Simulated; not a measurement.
Computed with DFT PBE, scalar-relativistic, plane waves, PAW. Cutoff 420 eV, Γ-centred meshes of about 0.25 Å⁻¹ or finer for metals and 0.3 Å⁻¹ for insulators (2π included), Gaussian smearing. No spin polarisation.

A search over trial structures of Zn₆O gave this relaxed cell.

```cif
data_structure
_symmetry_space_group_name_H-M 'P 1'
_symmetry_Int_Tables_number 1
_cell_length_a 13.3233
_cell_length_b 13.3233
_cell_length_c 13.3233
_cell_angle_alpha 12.916
_cell_angle_beta 12.916
_cell_angle_gamma 12.916
_cell_volume 102.76
loop_
_atom_site_label
_atom_site_type_symbol
_atom_site_fract_x
_atom_site_fract_y
_atom_site_fract_z
_atom_site_occupancy
Zn1 Zn 0.67356 0.67356 0.67356 1
Zn2 Zn 0.26700 0.26700 0.26700 1
Zn3 Zn 0.38959 0.38959 0.38959 1
Zn4 Zn 0.77459 0.77459 0.77459 1
Zn5 Zn 0.49345 0.49345 0.49345 1
Zn6 Zn 0.87994 0.87994 0.87994 1
O1 O 0.62527 0.62527 0.62527 1
```

Problem. Is this structure dynamically stable?

Solution. As far as tested, yes. The phonons at Γ show no imaginary mode. (Phonon run: 12×12×4 k mesh, Gaussian smearing of 0.10 eV.) After random moves of the atoms it relaxes back. Other q points weren't tested. The optical modes at Γ run from 43 to 515 cm⁻¹. Around Zn on its first site lie 1 O at 1.91 Å, 3 Zn at 2.61 Å and 6 Zn at 3.00 Å; Zn on its second site is surrounded by 3 O at 1.99 Å, 3 Zn at 2.74 Å and 6 Zn at 3.00 Å; around Zn on its third site lie 6 Zn at 2.61–2.68 Å and 6 Zn at 3.00 Å; around O lie 4 Zn at 1.91–1.99 Å; 3 more sites not described.

Phonons of metals hang on the k mesh and the smearing.

Wall-clock times, where recorded: PBE phonon run, 9.6 min on 3 threads; PBE cell relaxation (7 atoms), 9.9 min on one thread. They ran on Intel Xeon 6975P-C (Granite Rapids). Launch command of the longer: `dft run input.yaml --threads 1 --pin off --max-ram 2560MiB --backend cpu --events-out ev --progress --plain --runs-dir out`. Each time covers all that its run computed. The hosts were shared with other jobs. The program was a development build.
